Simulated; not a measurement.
# Li: one cell under several functionals, part 2 of 2

Aim: hold the geometry of Li and change the functional (LDA, PBEsol, r²SCAN), with LAPW and PAW, to see how pressure and electronic structure move. Some runs scale the volume too.

Several functionals; a cell built from a prototype (hcp type), not taken from measurement. The steps go on from the part before.

### Step 7. PBEsol, PAW

Contents of input.yaml:

```yaml
crystal:
  lattice:
    - [3.0544211454, 0.0, 0.0]
    - [-1.5272105727, 2.6452063058, 0.0]
    - [0.0, 0.0, 4.9952014092]
  atoms:
    - { symbol: Li, position: [0.3333333333, 0.6666666667, 0.25] }
    - { symbol: Li, position: [0.6666666667, 0.3333333333, 0.75] }
kpoints:
  mp_grid: { grid: [16, 16, 9] }
  band_path:
    path:
      - [0.0, 0.0, 0.0]
      - [0.5, 0.0, 0.0]
      - [0.3333333333, 0.3333333333, 0.0]
      - [0.0, 0.0, 0.0]
      - [0.0, 0.0, 0.5]
      - [0.5, 0.0, 0.5]
      - [0.3333333333, 0.3333333333, 0.5]
      - [0.0, 0.0, 0.5]
      - [0.5, 0.0, 0.5]
    npoints: 5
scf:
  occupations: { method: fermi_dirac, width: 0.05 }
hamiltonian:
  xc: pbesol
  pseudopotentials: { kind: paw }
output:
  forces: true
  stress: true
  eigenvalues: true
  efg: { contact_densities: true }
  write_density: true
  write_potential: true
  elf: true
  volumetric_format: npy
```

The run is started by

```bash
dft run input.yaml --threads 1 --pin off --max-ram 2048MiB --backend cpu --events-out ev --progress --plain --runs-dir out
```

The program printed (excerpt; [...] marks lines left out):

```text
[...]
Pseudopotentials: kind: paw
Pseudopotential: Li, paw, valence charge 3, recommended cutoff 420 eV (normal)
Functional definition: PBEsol
[...]
Crystal: 2 atoms, lattice volume = 40.359 Å³
Basis set: ecut = 420 eV, 785 PW (Γ), exchange–correlation on 48×48×72 points (8 copies of the dense FFT grid, shifted against one another)
Bands: 7, of which v1, the nominal top of the filled ones, is band 3 counted from 1 (2 counted from 0)
Symmetry: 24 space group operations
Space group: P63/mmc (ITA 194), of the structure as read, at distance tolerance 3.4e-5 Å
k-points: 150 of 2304
[...]
SCF iter   1: F=—  HF=-406.005915 eV  |F-HF|=—  |Δ(HF+E_count)|=         —  Δρ=1.52e-3  dr2=3.29e-4  ethr=1.77e-3  ⟨swp⟩=4.0  Hψ=7116  notcnv=0
[...]
Entropy (-TS):   -0.006959 eV (-3.480 meV/atom)
Fermi energy:    1.030170 eV
[...]
--- Forces (eV/Å), atoms counted from 1 ---
  atom   1  Li    -0.00000000     0.00000000    -0.00000000
  atom   2  Li    -0.00000000    -0.00000000     0.00000000
[...]
--- Stress (GPa, compression-positive) ---
       -0.000748      -0.000000       0.000000
        0.000000      -0.000748      -0.000000
        0.000000      -0.000000       0.028032
  P = ⅓ Tr σ = 0.0088 GPa (0.088 kbar)
--- PAW observables at the nuclei: V_zz in 10²¹ V/m², potentials from the cell's mean, atoms counted from 1 ---
  atom   1  Li V_zz =    -0.000102   η = 0.0000   by run symmetry: allowed
            electrostatic potential = -160.933314 V   contact ρ = 93.281534 e/Å³
  atom   2  Li V_zz =    -0.000102   η = 0.0000   by run symmetry: allowed
            electrostatic potential = -160.933314 V   contact ρ = 93.281534 e/Å³
--- Band table (eV; the first three rows and the last of 150) ---
  k-point 0: bands = ["-44.8941", "-44.8749", "-2.5347", "1.0104", "3.9571", "13.5880", "13.5880"]
[...]
```

It took 2.9 s on 1 thread of Intel Xeon Platinum 8488C (Sapphire Rapids), shared host.

Read from it: pressure 0.01 GPa; no gap.

### Step 8. r²SCAN, LAPW

input.yaml: that of step 7 with these lines changed.

```diff
@@ -25,4 +25,4 @@
 hamiltonian:
-  xc: pbesol
-  pseudopotentials: { kind: paw }
+  xc: r2scan
+  pseudopotentials: { kind: all_electron, lapw: { basis_error: 0.00025 } }
 output:
@@ -31,6 +31 @@
   eigenvalues: true
-  efg: { contact_densities: true }
-  write_density: true
-  write_potential: true
-  elf: true
-  volumetric_format: npy
```

The run is started by

```bash
dft run input.yaml --threads 1 --pin off --max-ram 2048MiB --backend cpu --events-out ev --progress --plain --runs-dir out
```

The program printed (excerpt; [...] marks lines left out):

```text
LAPW: plane waves up to 4.755 Å⁻¹, error target 2.5e-4 eV per atom; small_component_spin mean_spin; Li in spheres of 1.527 Å, 3 of its electrons in bands, Dirac shells []
[...]
[... 2 set-up lines as earlier in the session ...]
Functional definition: r2SCAN
[...]
Crystal: 2 atoms, lattice volume = 40.359 Å³
Basis set: ecut = 86.13051047991671 eV, 73 PW (Γ), exchange–correlation at level 3
Bands: 7, of which v1, the nominal top of the filled ones, is band 3 counted from 1 (2 counted from 0)
[... 2 set-up lines as earlier in the session ...]
k-points: 150 of 2304
[...]
SCF iter   1: F=—  HF=-410.268374 eV  |F-HF|=—  |Δ(HF+E_count)|=         —  Δρ=2.11e-3  dr2=2.00e-3  dr2_τ=4.68e-4  ethr=3.34e-5  ⟨swp⟩=4.4  Hψ=9542  notcnv=0
[...]
the basis was enlarged: its passes take 462.6 KiB over the memory plan, 1 of 1 planned eigensolver slots
SCF iter   5: F=-410.278362 eV  HF=-410.278362 eV  |F-HF|=1.24e-8  |Δ(HF+E_count)|=   2.16e-7  Δρ=9.69e-7  dr2=5.07e-10  dr2_τ=9.12e-11  ethr=3.14e-10  ⟨swp⟩=3.0  Hψ=3433  notcnv=0
[...]
NSCF: frozen V_eff on 41 k-points
SCF converged after 5 iterations
Free energy (F): -410.278362 eV
[...]
E sigma→0 (E₀):  -410.275208 eV
Entropy (-TS):   -0.006308 eV (-3.154 meV/atom)
Fermi energy:    0.961445 eV
[...]
--- Forces (eV/Å), atoms counted from 1 ---
  atom   1  Li     0.00000000     0.00000000     0.00000000
  atom   2  Li    -0.00000000     0.00000000    -0.00000000
[...]
--- Stress (GPa, compression-positive) ---
        0.530429       0.000000       0.000000
       -0.000000       0.530429      -0.000000
        0.000000      -0.000000       0.559914
  P = ⅓ Tr σ = 0.5403 GPa (5.403 kbar)
--- Band table (eV; the first three rows and the last of 150) ---
  k-point 0: bands = ["-47.1305", "-47.1112", "-2.9642", "0.9612", "4.0782", "14.7954", "14.7954"]
[...]
```

Wall time 4.8 s (1 thread of Intel Xeon Platinum 8488C (Sapphire Rapids), shared host).

This run gives: pressure 0.54 GPa; no gap.

### Step 9. r²SCAN, PAW

input.yaml: that of step 8 with these lines changed.

```diff
@@ -26,3 +26,3 @@
   xc: r2scan
-  pseudopotentials: { kind: all_electron, lapw: { basis_error: 0.00025 } }
+  pseudopotentials: { kind: paw }
 output:
@@ -31 +31,2 @@
   eigenvalues: true
+  efg: { contact_densities: true }
```

The run is started by

```bash
dft run input.yaml --threads 1 --pin off --max-ram 2048MiB --backend cpu --events-out ev --progress --plain --runs-dir out
```

The program printed (excerpt; [...] marks lines left out):

```text
[...]
[... 1 set-up line as earlier in the session ...]
Pseudopotential: Li, paw, valence charge 3, recommended cutoff 500 eV (meta_gga)
[... 1 set-up line as earlier in the session ...]
[...]
Crystal: 2 atoms, lattice volume = 40.359 Å³
Basis set: ecut = 500 eV, 1039 PW (Γ), exchange–correlation on 96×96×160 points (64 copies of the dense FFT grid, shifted against one another)
Bands: 7, of which v1, the nominal top of the filled ones, is band 3 counted from 1 (2 counted from 0)
[... 2 set-up lines as earlier in the session ...]
k-points: 150 of 2304
[...]
SCF iter   1: F=—  HF=-410.274062 eV  |F-HF|=—  |Δ(HF+E_count)|=         —  Δρ=2.28e-3  dr2=6.92e-4  dr2_τ=7.34e-4  ethr=1.77e-3  ⟨swp⟩=4.1  Hψ=7365  notcnv=0
[...]
Entropy (-TS):   -0.006307 eV (-3.153 meV/atom)
Fermi energy:    1.078041 eV
[...]
--- Forces (eV/Å), atoms counted from 1 ---
  atom   1  Li     0.00000000     0.00000000    -0.00000000
  atom   2  Li     0.00000000    -0.00000000     0.00000000
[...]
--- Stress (GPa, compression-positive) ---
        0.521188      -0.000000       0.000000
        0.000000       0.521188      -0.000000
        0.000000      -0.000000       0.550408
  P = ⅓ Tr σ = 0.5309 GPa (5.309 kbar)
--- PAW observables at the nuclei: V_zz in 10²¹ V/m², potentials from the cell's mean, atoms counted from 1 ---
  atom   1  Li V_zz =    +0.000048   η = 0.0000   by run symmetry: allowed
            electrostatic potential = -161.906617 V   contact ρ = 94.390025 e/Å³
  atom   2  Li V_zz =    +0.000048   η = 0.0000   by run symmetry: allowed
            electrostatic potential = -161.906617 V   contact ρ = 94.390025 e/Å³
--- Band table (eV; the first three rows and the last of 150) ---
  k-point 0: bands = ["-47.0007", "-46.9813", "-2.8506", "1.0779", "4.1962", "14.9109", "14.9109"]
[...]
```

Wall time 7 s (1 thread of Intel Xeon Platinum 8488C (Sapphire Rapids), shared host).

This run gives: pressure 0.53 GPa; no gap.

### Step 10. r²SCAN, LAPW, volume × 1.04

Contents of input.yaml:

```yaml
crystal:
  lattice:
    - [3.0946155067, 0.0, 0.0]
    - [-1.5473077534, 2.6800156438, 0.0]
    - [0.0, 0.0, 5.0609352817]
  atoms:
    - { symbol: Li, position: [0.3333333333, 0.6666666667, 0.25] }
    - { symbol: Li, position: [0.6666666667, 0.3333333333, 0.75] }
kpoints:
  mp_grid: { grid: [16, 16, 9] }
scf:
  occupations: { method: fermi_dirac, width: 0.05 }
hamiltonian:
  xc: r2scan
  pseudopotentials: { kind: all_electron, lapw: { basis_error: 0.00025 } }
output:
  forces: true
  stress: true
  eigenvalues: true
```

The run is started by

```bash
dft run input.yaml --threads 1 --pin off --max-ram 2048MiB --backend cpu --events-out ev --progress --plain --runs-dir out
```

The program printed (excerpt; [...] marks lines left out):

```text
LAPW: plane waves up to 4.658 Å⁻¹, error target 2.5e-4 eV per atom; small_component_spin mean_spin; Li in spheres of 1.547 Å, 3 of its electrons in bands, Dirac shells []
[...]
[... 3 set-up lines as earlier in the session ...]
[...]
Crystal: 2 atoms, lattice volume = 41.973 Å³
Basis set: ecut = 82.65611727838852 eV, 67 PW (Γ), exchange–correlation at level 3
Bands: 7, of which v1, the nominal top of the filled ones, is band 3 counted from 1 (2 counted from 0)
[... 2 set-up lines as earlier in the session ...]
k-points: 150 of 2304
[...]
SCF iter   1: F=—  HF=-410.271102 eV  |F-HF|=—  |Δ(HF+E_count)|=         —  Δρ=2.03e-3  dr2=1.95e-3  dr2_τ=3.84e-4  ethr=3.29e-5  ⟨swp⟩=4.2  Hψ=9352  notcnv=0
[...]
the basis was enlarged: its passes take 448.9 KiB over the memory plan, 1 of 1 planned eigensolver slots
SCF iter   5: F=-410.280960 eV  HF=-410.280960 eV  |F-HF|=1.01e-8  |Δ(HF+E_count)|=   2.69e-7  Δρ=8.86e-7  dr2=4.50e-10  dr2_τ=8.74e-11  ethr=1.90e-10  ⟨swp⟩=3.1  Hψ=3562  notcnv=0
[...]
SCF converged after 5 iterations
Free energy (F): -410.280960 eV
[...]
E sigma→0 (E₀):  -410.277757 eV
Entropy (-TS):   -0.006405 eV (-3.203 meV/atom)
Fermi energy:    0.843882 eV
[...]
--- Forces (eV/Å), atoms counted from 1 ---
  atom   1  Li     0.00000000    -0.00000000     0.00000000
  atom   2  Li    -0.00000000     0.00000000    -0.00000000
[...]
--- Stress (GPa, compression-positive) ---
       -0.010575       0.000000       0.000000
        0.000000      -0.010575      -0.000000
        0.000000      -0.000000       0.009262
  P = ⅓ Tr σ = -0.0040 GPa (-0.040 kbar)
--- Band table (eV; the first three rows and the last of 150) ---
  k-point 0: bands = ["-47.3176", "-47.3010", "-3.0267", "0.8594", "3.8313", "14.3229", "14.3229"]
[...]
```

Wall time 4 s (1 thread of Intel Xeon Platinum 8488C (Sapphire Rapids), shared host).

In short: pressure 0.00 GPa; no gap.

### Step 11. r²SCAN, PAW, volume × 1.04

input.yaml: that of step 10 with these lines changed.

```diff
@@ -14,3 +14,3 @@
   xc: r2scan
-  pseudopotentials: { kind: all_electron, lapw: { basis_error: 0.00025 } }
+  pseudopotentials: { kind: paw }
 output:
@@ -19 +19,6 @@
   eigenvalues: true
+  efg: { contact_densities: true }
+  write_density: true
+  write_potential: true
+  elf: true
+  volumetric_format: npy
```

The run is started by

```bash
dft run input.yaml --threads 1 --pin off --max-ram 2048MiB --backend cpu --events-out ev --progress --plain --runs-dir out
```

The program printed (excerpt; [...] marks lines left out):

```text
[...]
[... 3 set-up lines as earlier in the session ...]
[...]
Crystal: 2 atoms, lattice volume = 41.973 Å³
Basis set: ecut = 500 eV, 1099 PW (Γ), exchange–correlation on 96×96×160 points (64 copies of the dense FFT grid, shifted against one another)
Bands: 7, of which v1, the nominal top of the filled ones, is band 3 counted from 1 (2 counted from 0)
[... 2 set-up lines as earlier in the session ...]
k-points: 150 of 2304
[...]
SCF iter   1: F=—  HF=-410.276265 eV  |F-HF|=—  |Δ(HF+E_count)|=         —  Δρ=2.25e-3  dr2=7.10e-4  dr2_τ=6.34e-4  ethr=1.77e-3  ⟨swp⟩=4.1  Hψ=7374  notcnv=0
[...]
Entropy (-TS):   -0.006404 eV (-3.202 meV/atom)
Fermi energy:    0.956039 eV
[...]
--- Forces (eV/Å), atoms counted from 1 ---
  atom   1  Li     0.00000000    -0.00000000    -0.00000000
  atom   2  Li    -0.00000000     0.00000000     0.00000000
[...]
--- Stress (GPa, compression-positive) ---
       -0.018905       0.000000       0.000000
        0.000000      -0.018905      -0.000000
        0.000000      -0.000000       0.000609
  P = ⅓ Tr σ = -0.0124 GPa (-0.124 kbar)
--- PAW observables at the nuclei: V_zz in 10²¹ V/m², potentials from the cell's mean, atoms counted from 1 ---
  atom   1  Li V_zz =    -0.000664   η = 0.0000   by run symmetry: allowed
            electrostatic potential = -161.698059 V   contact ρ = 94.366631 e/Å³
  atom   2  Li V_zz =    -0.000664   η = 0.0000   by run symmetry: allowed
            electrostatic potential = -161.698059 V   contact ρ = 94.366631 e/Å³
--- Band table (eV; the first three rows and the last of 150) ---
  k-point 0: bands = ["-47.1921", "-47.1755", "-2.9174", "0.9717", "3.9446", "14.4334", "14.4334"]
[...]
```

Wall time 7.3 s (1 thread of Intel Xeon Platinum 8488C (Sapphire Rapids), shared host).

This run gives: pressure -0.01 GPa; no gap.

### Step 12. Functionals side by side

```
                        run  pressure (GPa)  SCF cycles, all passes
                  LDA, LAPW           -0.84                       4
                   LDA, PAW           -0.85                       6
   LDA, LAPW, volume × 1.04           -1.28                       4
    LDA, PAW, volume × 1.04           -1.29                       6
               PBEsol, LAPW            0.01                       4
                PBEsol, PAW            0.01                       6
               r²SCAN, LAPW            0.54                       5
                r²SCAN, PAW            0.53                       6
r²SCAN, LAPW, volume × 1.04            0.00                       5
 r²SCAN, PAW, volume × 1.04           -0.01                       6
```

### Step 13. Outcome

What follows sums up all 2 parts.

| quantity | value |
| --- | --- |
| pressure, LDA (LAPW) | -0.84 GPa |
| pressure, PBEsol (LAPW) | 0.01 GPa |
| pressure, r²SCAN (LAPW) | 0.54 GPa |
| pressure, LDA, LAPW, volume × 1.04 | -1.28 GPa |
| pressure, r²SCAN, LAPW, volume × 1.04 | 0.00 GPa |

In words: LAPW pressures run LDA (-0.8 GPa) < PBEsol (0.0 GPa) < r²SCAN (0.5 GPa); a lower pressure means a smaller equilibrium volume. A straight line through the two r²SCAN volumes puts zero pressure near 20.98 Å³/atom. Over the pairs set side by side here (LDA, LDA, PBEsol, r²SCAN, r²SCAN), PAW stays within 0.01 GPa of LAPW.
